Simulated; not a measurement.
## IrS: convergence with smearing width

Input of the first run (smearing width 0.3 eV); the others differ in this setting and in those tied to it:

The input input.yaml:

```yaml
crystal:
  lattice:
    - [0.0, 2.67210594, 2.67210594]
    - [2.67210594, 0.0, 2.67210594]
    - [2.67210594, 2.67210594, 0.0]
  atoms:
    - { symbol: Ir, position: [-0.013777, -0.007551, 0.007461] }
    - { symbol: S, position: [0.505281, 0.496465, 0.506748] }
hamiltonian:
  xc: r2scan
  pseudopotentials: { kind: nc, accuracy: stringent }
kpoints:
  mp_grid: { grid: [6, 6, 6] }
scf:
  occupations: { method: fermi_dirac, width: 0.3 }
output:
  forces: true
  stress: true
  eigenvalues: true
```

Potentials or basis: PseudoDojo stringent (PBE files).

Command:

```bash
$ dft run input.yaml --threads 2 --pin off --max-ram 5632MiB --backend cpu --events-out ev --progress --plain --runs-dir out
```

The cell isn't the ideal one: atoms moved at random, drawn with an rms of 0.05 Å.

The cell was built by a generator and needn't be a form met in nature.

Hardware: 2 threads of Intel(R) Xeon(R) Platinum 8259CL CPU @ 2.50GHz (Skylake/Cascade Lake) (shared host).

```
smearing width  energy less the tightest run, at zero smearing (meV/atom)  pressure (GPa)  largest force (eV/Å)  SCF cycles  CPU time (s)  peak memory (GiB)
        0.3 eV                                                       5.91          -24.13                 0.318           8            36               0.65
        0.2 eV                                                       3.10          -25.43                 0.388           8            33               0.65
       0.15 eV                                                      -0.14          -25.90                 0.421           8            34               0.64
        0.1 eV                                                      -1.98          -26.16                 0.446           8            37               0.64
       0.05 eV                                                      -1.40          -26.20                 0.453           8            38               0.65
      0.025 eV                                                      -0.71          -26.19                 0.450           8            37               0.64
       0.01 eV                                                      -0.15          -26.17                 0.456           8            35               0.64
      0.005 eV                                                       0.00          -26.15                 0.462           9            35               0.65
```

Against the tightest run, the energy stays within 1 meV/atom from 0.025 eV on; the pressure stays within 0.1 GPa from 0.1 eV on. Not settled before the last step: the largest force (to 0.005 eV/Å). Narrower smearing needs a denser k mesh, so at a fixed mesh the narrowest width isn't the most accurate. The tightest run that finished is the yardstick and may itself not be fully converged.

Caveat, for the tightest run too: the meta-GGA runs on potentials made for a GGA; the potentials were made for another functional, which shifts forces and pressure. Spin-orbit coupling is left out, which matters for the levels of Ir.
